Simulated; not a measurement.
Relaxed sheet of SnSO (a trial structure of the 1T type), cell area A = 10.248 Å²:

```
CELL_PARAMETERS angstrom
3.44003 0.00000 0.00000
-1.72001 2.97915 0.00000
0.00000 0.00000 32.00000
ATOMIC_POSITIONS crystal
Sn 0.00000 0.00000 0.50615
O 0.33333 0.66667 0.53586
S 0.66667 0.33333 0.45799
```

The calculation used an electronic-structure code, DFT PBE+D3(BJ), scalar-relativistic, plane waves, PAW. Cutoff 420 eV; k points 9×9×1 on the computed 3-atom cell (Γ-centred); Gaussian smearing, width 0.02 eV; no spin polarisation. The sheet is isolated along c (Coulomb cut-off).

Under biaxial strain, atoms relaxed, stress positive in compression; ΔE is the free energy at this smearing, of which the stress is the derivative:

```csv
strain (%),σxx (N/m),σyy (N/m),ΔE (meV/cell),thickness (Å)
-2,2.573,2.573,31.26,2.548
+2,-2.078,-2.078,27.80,2.433
```

(1) Which in-plane elastic constants follow from the stresses?

(2) Do the energies agree?

(3) The unstrained thickness between the outer atoms is 2.492 Å. How does it respond?

Results:

(1) With εxx = εyy = ε the tension along x is (C11 + C12)ε. The central difference gives C11 + C12 = (2.573 − (-2.078))/0.04 = 116.3 N/m and C22 + C12 = 116.3 N/m. The layer modulus for a change of area, (C11 + C22 + 2C12)/4, is 58.1 N/m.

(2) The second difference [ΔE(−ε) + ΔE(+ε)]/(A·ε²) = (31.26 + 27.80) meV/(10.248 Å² × 0.0004) × 16.02 N/m per eV/Å² = 230.8 N/m should equal C11 + C22 + 2C12 = 232.5 N/m; they differ by 0.7 %, so the two routes agree. The stress in compression and in tension differ in size because of the third-order constants.

(3) d ln t/dε = (2.433 − 2.548)/(2.492 × 0.04) = -1.15: the sheet thins as it is stretched, as its bonds turn towards the plane.

Wall times with 3 atoms in the input, where recorded: PBE+D3(BJ) cell relaxation, 14 s; PBE+D3(BJ) relaxation (5 runs), 19 to 24 s each. They ran on one thread (processor not recorded). Launch command: `dft run input.yaml --threads 1 --pin off --max-ram 3072MiB --backend cpu --events-out ev --progress --plain --runs-dir out`. The times give a sense of scale, and aren't a controlled comparison. The program was a development build.
